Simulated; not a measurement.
## TlBr: an elastic run with cutoff 350 eV

Method: DFT LDA, scalar-relativistic, plane waves, PAW.

Launched with:
```bash
dft run input.yaml --threads 1 --pin off --max-ram 1228MiB --backend cpu --events-out ev --progress --plain --runs-dir out
```

Input (bare energies are in eV):
```yaml
crystal:
  lattice:
    - [0.0, 3.2134, 3.2134]
    - [3.2134, 0.0, 3.2134]
    - [3.2134, 3.2134, 0.0]
  atoms:
    - { symbol: Tl, position: [0.0, 0.0, 0.0] }
    - { symbol: Br, position: [0.5, 0.5, 0.5] }
basis:
  ecutwfc: 350
kpoints:
  mp_grid: { grid: [8, 8, 8] }
hamiltonian:
  xc: lda
scf:
  occupations: { method: fixed }
output:
  forces: true
  stress: true
  eigenvalues: true
elastic:
  mode: relaxed_ion
  stencil: two_point
```

From the output:
```
--- Elastic constants: 2 strain directions × 2 members + reference (group order 48) ---
  dense FFT box of the reference and of every strained cell: 30×30×30
  strains applied: 11, 23; error gains: componentwise 1.00 (the most a stress slope's error grows in a printed constant), spectral 1.73 (1 for all six strains in a standard setting)
  C = ∂σ_k/∂η_j (tension-positive GPa; Voigt order 11 22 33 23 13 12):
        62.010      7.956      7.956     -0.000     -0.000      0.000
         7.956     62.010      7.956      0.000     -0.000      0.000
         7.956      7.956     62.010      0.000      0.000     -0.000
         0.000     -0.000     -0.000      2.792      0.000     -0.000
        -0.000      0.000      0.000     -0.000      2.792      0.000
        -0.000     -0.000      0.000     -0.000     -0.000      2.792
  reference stress σ⁰ (GPa):      0.060      0.060      0.060      0.000      0.000      0.000
  C* (energy form; C + prestress term) asymmetry max|C*_kj − C*_jk| = 1.776e-15 GPa — a small one proves nothing (zero by symmetry where the batch's group is 432, −43m or m−3m); a large one is finite-difference/SCF noise where every solve ...
  moduli (Voigt/Reuss/Hill, GPa): K = 25.97/25.97/25.97   G = 12.49/4.35/8.42   E = 22.80   ν = 0.354
  mechanically stable: yes (min eigenvalue of sym C = 2.79 GPa)
  strain η (Voigt 11):  stress-route row diagonal C_11 = 62.01 GPa, energy-path curvature d²(F+E_count+ΔE)/dδ²/Ω₀ = 61.95 GPa
         δ    σ_11 (GPa) F (eV) n_scf n_hpsi n_pw
    -2.000e-3      -0.0660      -13841.8845832       7   15864    995   relax 0 steps, max|allowed force component| 1.18e-30 eV/Å
     2.000e-3       0.1820      -13841.8844912       6   13917    998   relax 0 steps, max|allowed force component| 5.92e-31 eV/Å
  strain η (Voigt 23):  stress-route row diagonal C_44 = 2.79 GPa, energy-path curvature d²(F+E_count+ΔE)/dδ²/Ω₀ = 2.73 GPa
         δ    σ_23 (GPa) F (eV) n_scf n_hpsi n_pw
    -2.000e-3      -0.0056      -13841.8845869       6   23027    998   relax 0 steps, max|allowed force component| 3.55e-30 eV/Å
     2.000e-3       0.0056      -13841.8845869       6   21984    998   relax 0 steps, max|allowed force component| 2.29e-29 eV/Å
```

Beside the reference run (Plane waves to 420 eV; Γ-centred k mesh 8×8×8; fixed occupations. No spin polarisation.), the elastic coefficients (GPa; two-point stencil, strain 0.002 and ions relaxed unless stated):
```csv
setting,C11,C12,C44
reference run,62.0,8.0,2.8
cutoff 350 eV,62.0,8.0,2.8
```

The cell is the ideal cubic rocksalt prototype; this isn't the usual structure of the compound. Spin–orbit coupling is left out, which can shift energies with elements as heavy as these.

Cost: of two timed runs behind this (LDA elastic-constant; inputs of 2 atoms), the shorter needed 19 s of wall time and the longer 25 s, on one thread (processor not recorded). The program was a development build.
